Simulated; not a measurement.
KBr as a honeycomb monolayer at its r2SCAN geometry, run at 3 levels of theory. The cell comes from a prototype generator: it can be a known phase or a hypothetical one. No magnetic order is allowed.

The LDA input:
```yaml
crystal:
  lattice:
    - [5.4280222676, 0.0, 0.0]
    - [-2.7140111338, 4.7008051761, 0.0]
    - [0.0, 0.0, 24.6]
  atoms:
    - { symbol: K, position: [0.3333333333, 0.6666666667, 0.3335017674] }
    - { symbol: Br, position: [0.6666666667, 0.3333333333, 0.3331648993] }
  periodic: [true, true, false]
kpoints:
  mp_grid: { grid: [6, 6, 1] }
  band_path:
    path: [[0.0, 0.0, 0.0], [0.5, 0.0, 0.0], [0.3333333333, 0.3333333333, 0.0]]
    npoints: 1
hamiltonian:
  xc: lda
scf:
  occupations: { method: fixed }
  n_extra_bands: 4
output:
  forces: true
  stress: true
  eigenvalues: true
```

Main results, then, where recorded, the levels near the gap in eV from the Fermi energy (columns number the bands from 0), one row a point of the path (Γ, M, K):
```
Crystal: 2 atoms, lattice volume = 627.695 Å³
Symmetry: 6 space group operations
Space group: P3m1 (ITA 156)
```
```
Basis set: ecut = 420 eV, 12197 PW (Γ)
k-points: 7 of 36 (time reversal used)
SCF converged after 6 iterations
Free energy (F): -4192.955647 eV
Fermi energy:    -6.155342 eV
--- Forces (eV/Å), atoms counted from 1 ---
  atom   1  K       0.00000      0.00000    -0.00476
  atom   2  Br      0.00000      0.00000      0.00445
--- 2D stress c σ (N/m, compression-positive) ---
       -0.553022       0.000000       0.000000
        0.000000      -0.553022       0.000000
        0.000000       0.000000       0.000000
  P = ½ c Tr σ = -0.5530 N/m
```
```tsv
band_3	band_4	band_5	band_6	band_7	band_8	band_9	band_10
-11.706	-11.706	-0.227	-0.227	-0.027	4.321	5.814	6.308
-11.714	-11.319	-0.498	-0.140	-0.003	6.080	6.359	6.567
-11.722	-11.283	-0.436	-0.228	0.000	6.195	6.629	6.679
```

The LDA gap is indirect, 4.32 eV (K to Γ), below the direct gap of 4.35 eV at Γ.

Question: Another run on the same cell gave
```
Basis set: ecut = 420 eV, 12197 PW (Γ)
k-points: 7 of 36 (time reversal used)
hybrid outer 1: dexx = +2.308e-3 eV, tail = 1.01e-5 eV
hybrid outer 2: dexx = +1.446e-7 eV, tail = 6.76e-9 eV, Δε = 1.18e-3 eV, ΔF = 3.43e-4 eV/Å
hybrid SCF converged: 2 outer / 8 inner (+2 warm-up)
Free energy (F): -4326.973353 eV
Fermi energy:    -6.741834 eV
--- Forces (eV/Å), atoms counted from 1 ---
  atom   1  K       0.00000      0.00000    -0.00399
  atom   2  Br      0.00000      0.00000      0.00401
--- 2D stress c σ (N/m, compression-positive) ---
       -0.036635       0.000000       0.000000
        0.000000      -0.036635       0.000000
        0.000000       0.000000       0.000000
  P = ½ c Tr σ = -0.0366 N/m
```
```tsv
band_3	band_4	band_5	band_6	band_7	band_8	band_9	band_10
-12.596	-12.596	-0.212	-0.212	-0.026	5.428	6.503	7.017
-12.605	-12.180	-0.473	-0.132	-0.003	7.213	7.403	7.500
-12.613	-12.142	-0.413	-0.216	0.000	7.463	7.684	7.777
```
Which level of theory gave it?

Answer: It is HSE06, judged by the exchange loop and the size of the gap (a near hybrid could fit too), on 6×6×1; the blocks that differ from the first input, but for the band path:
```yaml
hamiltonian:
  xc: hse06
```
The HSE06 gap is indirect, 5.43 eV (K to Γ), below the direct gap of 5.45 eV at Γ. The mean stress, 0.0 N/m, is small, and the program warns that its thresholds are loose for a hybrid's stress.

HSE06+SOC. Against the first input these blocks differ (the band path and keys that only write files left aside):
```yaml
hamiltonian:
  xc: hse06
scf:
  occupations: { method: fixed }
  n_extra_bands: 8
magnetization:
  noncollinear: true
  spin_orbit: true
output:
  eigenvalues: true
```

```
Basis set: ecut = 420 eV, 12197 PW (Γ)
k-points: 7 of 36 (time reversal used)
Exchange kernel: α = 0.2500, screened, ω = 0.2079 Å⁻¹, Wigner–Seitz truncation, v(0) = 1046.8960 eV·Å³, q-mesh 6×6×1
hybrid outer 1: dexx = +2.185e-3 eV, tail = 9.32e-6 eV
hybrid outer 2: dexx = +1.399e-7 eV, tail = 2.00e-8 eV, Δε = 2.22e-3 eV
hybrid SCF converged: 2 outer / 8 inner (+4 warm-up)
Free energy (F): -4326.165694 eV
Fermi energy:    -6.641316 eV
```
```tsv
band_6	band_7	band_8	band_9	band_10	band_11	band_12	band_13	band_14	band_15	band_16	band_17	band_18	band_19	band_20	band_21
-12.658	-12.658	-12.606	-12.606	-0.583	-0.583	-0.160	-0.160	-0.026	-0.026	5.327	5.327	6.401	6.401	6.912	6.912
-12.646	-12.646	-12.260	-12.260	-0.703	-0.703	-0.224	-0.224	0.000	0.000	7.111	7.111	7.301	7.301	7.399	7.399
-12.664	-12.623	-12.280	-12.179	-0.742	-0.574	-0.370	-0.172	-0.033	-0.004	7.346	7.378	7.571	7.596	7.675	7.676
```

The HSE06+SOC gap is indirect, 5.33 eV (M to Γ), below the direct gap of 5.35 eV at Γ.

Totals of different functionals, or with and without spin-orbit coupling, can't be compared.

Only the levels marked +SOC include spin-orbit coupling.

For some runs the program warns that the potential is rough where the density is thin, which bears on empty states near the vacuum.

Cost: 6 timed runs behind this (inputs of 2 atoms) took 3.2 to 38 s of wall time each (median 8.9 s), on 2 threads of AMD EPYC 7R13 (Zen 3), plus one NVIDIA H100 GPU for 4 of the runs. Of these: r2SCAN relaxation, 3.2 s on one NVIDIA H100 GPU, with 2 threads; LDA single point, 3.6 s on 2 threads; HSE06 single point, 25 s on one NVIDIA H100 GPU, with 2 threads. The times give a sense of scale, and aren't a controlled comparison. The hosts were shared, and the program was a development build.
